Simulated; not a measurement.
A series in volume ratio on LaAs

All results are calculated. Plane-wave density functional theory, PAW datasets, Gaussian smearing 0.05 eV: equation of state, the given zero-pressure cell scaled in volume with shape and atoms relaxed.

The cell before it is scaled or strained (space group Fm-3m, No. 225):
```
CELL_PARAMETERS angstrom
0.00000 3.11700 3.11700
3.11700 0.00000 3.11700
3.11700 3.11700 0.00000
ATOMIC_POSITIONS crystal
La 0.50000 0.50000 0.50000
As 0.00000 0.00000 0.00000
```

Settings of every row: functional revPBE; exact exchange fraction 0; fraction rule fixed; exchange screening 0 Å⁻¹; dispersion none; spin treatment none; moment partition spheres; spin axis none; wave cutoff 420 eV; k mesh 6x6x6.

Atom hubbard u: 0 on all atoms.

Limits: no spin-orbit coupling, which matters for these elements.

```csv
row,volume ratio,V (Å³/atom),energy above given cell (meV per atom),pressure (GPa)
1,0.96,29.072,9.93,2.76
2,0.98,29.677,2.33,1.3
3,1,30.283,0,-0.01
4,1.02,30.889,?,?
5,1.04,31.494,8.88,-2.22
```

Question: what energy above given cell and pressure should row 4 give?

Worked fit of energy above given cell. Take u = (V_r/V)^(2/3) − 1 with V_r = 29.98 Å³ an atom, which is twice the finite (Eulerian) strain; such expansions in the strain, on which the Birch-Murnaghan equation of state is built, carry the rest volume and the bulk modulus. The shown rows have u = 0.02071, 0.0068, -0.00668, -0.03231. Least squares give energy above given cell = 0.549 + 174.97 × u + 13399.6 × u² meV per atom; a straight line predicts inner rows, each left out in turn, worse (root mean square 5.9 against 0.057 meV per atom). The rows lie off it by 0.01, -0.03, 0.02, 0.00. Its lowest point lies at u = -0.0065, or V = 30.28 Å³ an atom, and the curvature there gives the bulk modulus with shape and atoms relaxed, B = (4/9)(1 + u)² E″(u)/V = 62.2 GPa. The withheld row has u = -0.01972, so the fit gives 0.549 + 174.97 × (-0.01972) + 13399.6 × (-0.01972)² = 2.31 meV per atom.

The calculation gave 2.36 meV per atom. The fit lies 0.05 meV per atom (2.1 % of the value, 0.5 % of the column's range) below it; its largest miss of a shown row is 0.03 meV per atom.

Worked fit of pressure. Take u = (V_r/V)^(2/3) − 1 with V_r = 29.98 Å³ an atom, which is twice the finite (Eulerian) strain; such expansions in the strain, on which the Birch-Murnaghan equation of state is built, carry the rest volume and the bulk modulus. The shown rows have u = 0.02071, 0.0068, -0.00668, -0.03231. Least squares give pressure = 0.626 + 97.19 × u + 281.4 × u² GPa; a straight line predicts inner rows, each left out in turn, worse (root mean square 0.12 against 0.00063 GPa). All shown rows lie on it to the printed digit. The pressure vanishes at u = -0.0066, or V = 30.28 Å³ an atom, and there the bulk modulus with shape and atoms relaxed is B = −V dP/dV = (2/3)(1 + u) dP/du = 61.9 GPa. The withheld row has u = -0.01972, so the fit gives 0.626 + 97.19 × (-0.01972) + 281.4 × (-0.01972)² = -1.18 GPa.

The calculation gave -1.18 GPa. The fit meets it to the printed digit.

Time and hardware: 5 of the runs behind this (revPBE single point; inputs of 2 atoms) took 0.42 to 0.47 s of wall time each (median 0.45 s), on 4 threads of Intel Xeon Platinum 8488C (Sapphire Rapids). Launch command: `dft run input.yaml --threads 4 --pin off --max-ram 6144MiB --backend cpu --events-out ev --progress --plain --runs-dir out`. The hosts were shared, so the times are rough. The program was a development build.
